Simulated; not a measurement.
A crystal relaxed with r2SCAN has space group I-42d (No. 122) and a = 5.117 Å, c = 10.199 Å.

| atom | site | x | y | z |
| --- | --- | --- | --- | --- |
| Be | 4a | 0.0000 | 0.0000 | 0.0000 |
| Xx | 8d | 0.2366 | 0.2500 | 0.1250 |
| Si | 4b | 0.5000 | 0.5000 | 0.0000 |

r2SCAN gives a direct gap of 1.46 eV at Γ. A second conduction valley, at M, lies only 17 meV higher, so their order isn't settled. The HSE06 gap is direct at Γ: 1.87 eV. A second conduction valley, at M, lies only 18 meV higher, so their order isn't settled. PBE gives a direct gap of 1.19 eV at Γ. A second conduction valley, at M, lies only 16 meV higher, so their order isn't settled. Meshes: r2SCAN 8×8×8, HSE06 4×4×4, PBE 8×8×8. r2SCAN's ε∞ is 8.6 along x and y, 8.7 along z.

Q: Which element is Xx?
A. As
B. Bi
C. Sb
D. P

A: D. Xx is P: BeSiP2, ordered on the zincblende lattice (I-42d) with 8 atoms a cell. Around Be lie 4 P at 2.17 Å; around P lie 2 Be at 2.17 Å and 2 Si at 2.25 Å; around Si lie 4 P at 2.25 Å.

Values at 0 K without nuclear motion; spin polarisation is off, and the phase may be a hypothetical one.

The meshes of the hybrids are coarse, so their gaps aren't converged to the digits shown.

For a response run the program warns that the ground state's bands aren't all converged, so ε∞ carries an extra error.
